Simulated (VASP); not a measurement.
# Settings for PbSe: electron localisation function

PbSe, Fm-3m (no. 225), 2 atoms in the cell. R2SCAN, electron localisation function; PAW potentials Pb_d, Se (PBE set). VASP 6.6.1.

Wanted: ELF midway between neighbours within 0.01; largest ELF farther than 0.7 Å from a nucleus within 0.02.

ELF midway between neighbours: taken midway between the nearest atoms of each pair of elements, bonded or not: Pb-Se (3.06 Å), Pb-Pb (4.33 Å), Se-Se (4.33 Å). Largest ELF farther than 0.7 Å from a nucleus: the largest value farther than 0.7 Å from every nucleus, which can lie in a semicore shell.

POSCAR:
```
PbSe
1.0
    0.0000000000      3.0606500000      3.0606500000
    3.0606500000      0.0000000000      3.0606500000
    3.0606500000      3.0606500000      0.0000000000
Pb Se
1 1
Direct
    0.0000000000      0.0000000000      0.0000000000
    0.5000000000      0.5000000000      0.5000000000
```

The series start from Cutoff ENCUT (eV): 500; k mesh: 7 × 7 × 7; PREC: Accurate; SCF threshold EDIFF (eV): 1e-6; LREAL: no. Each series keeps the choices made before it, and each single choice may use up half of a tolerance.

## Cutoff ENCUT (eV)

| Cutoff ENCUT (eV) | ELF midway between neighbours, largest deviation | Largest ELF farther than 0.7 Å from a nucleus | SCF iterations | Time (s) |
|---|---|---|---|---|
| 250 | 0.003 | 0.860 | 20 | 11 |
| 300 | 0.005 | 0.860 | 17 | 9.6 |
| 350 | 0.004 | 0.862 | 17 | 15 |
| 400 | 0.000 | 0.862 | 17 | 16 |
| 500 | 0.001 | 0.862 | 19 | 20 |
| 600 | 0.001 | 0.862 | 17 | 24 |
| 750 (reference) | 0.000 | 0.863 | 17 | 37 |

Chosen: 350, the loosest value from which every tighter one stays within half of the tolerance.

## k mesh

| k mesh | ELF midway between neighbours, largest deviation | Largest ELF farther than 0.7 Å from a nucleus | SCF iterations | Time (s) |
|---|---|---|---|---|
| 3 × 3 × 3 | 0.013 | 0.863 | 20 | 7.5 |
| 4 × 4 × 4 | 0.003 | 0.862 | 20 | 10 |
| 6 × 6 × 6 | 0.000 | 0.862 | 18 | 14 |
| 7 × 7 × 7 | 0.000 | 0.862 | 17 | 15 |
| 9 × 9 × 9 | 0.000 | 0.862 | 17 | 24 |
| 11 × 11 × 11 (reference) | 0.000 | 0.862 | 18 | 36 |

Chosen: 4 × 4 × 4.

## PREC

| PREC | ELF midway between neighbours, largest deviation | Largest ELF farther than 0.7 Å from a nucleus | SCF iterations | Time (s) |
|---|---|---|---|---|
| Normal | 0.002 | 0.859 | 20 | 7.4 |
| Accurate (reference) | 0.000 | 0.862 | 20 | 10 |

Chosen: Normal.

## SCF threshold EDIFF (eV)

| SCF threshold EDIFF (eV) | ELF midway between neighbours, largest deviation | Largest ELF farther than 0.7 Å from a nucleus | SCF iterations | Time (s) |
|---|---|---|---|---|
| 0.001 | 0.000 | 0.859 | 15 | 5.7 |
| 0.0001 | 0.000 | 0.859 | 15 | 5.9 |
| 1e-5 | 0.000 | 0.859 | 16 | 6.5 |
| 1e-6 | 0.000 | 0.859 | 20 | 7.4 |
| 1e-7 (reference) | 0.000 | 0.859 | 24 | 12 |

Chosen: 0.001.

## LREAL

| LREAL | ELF midway between neighbours, largest deviation | Largest ELF farther than 0.7 Å from a nucleus | SCF iterations | Time (s) |
|---|---|---|---|---|
| no | 0.000 | 0.859 | 15 | 5.7 |
| Auto | 0.000 | 0.859 | 15 | 6.9 |

Chosen: no; no other choice that stays within half of the tolerance saves 30 % of the time.

## All choices together

| Input | ELF midway between neighbours, largest deviation | Largest ELF farther than 0.7 Å from a nucleus | Time (s) |
|---|---|---|---|
| program defaults, k points 0.5 per Å apart (naive) | 0.022 | 0.863 | 1.9 |
| chosen settings | 0.003 | 0.859 | 5.7 |
| reference settings throughout | 0.000 | 0.863 | 101 |

The tolerance is met.

Values of the reference run: ELF midway between neighbours: 0.2914, 0.0449, 0.0449.

## The input

INCAR:
```
SYSTEM = PbSe
ALGO = Normal
EDIFF = 0.001
ENCUT = 350
ISMEAR = 0
LASPH = .True.
LCHARG = .False.
LELF = .True.
LMIXTAU = .True.
LREAL = .False.
LWAVE = .False.
METAGGA = R2SCAN
NBANDS = 17
NELM = 120
NPAR = 1
PREC = Normal
SIGMA = 0.02
```

KPOINTS:
```
Automatic mesh
0
Gamma
  4 4 4
  0 0 0
```

Commands:
```
cat potpaw_PBE.64/Pb_d/POTCAR potpaw_PBE.64/Se/POTCAR > POTCAR
mpirun -np 2 vasp_std > vasp.out
```

The chosen input took VASP 6.6.1 5.7 s on 2 cores (Intel Xeon 6975P-C (Granite Rapids)), a shared host.

## An input that fails: ELF asked in a non-collinear run

It ends without the result that was asked for.

Changes against the starting input:
```
- NBANDS = 17
+ LNONCOLLINEAR = True
+ MAGMOM = 6*0
- vasp_std
+ vasp_ncl
```
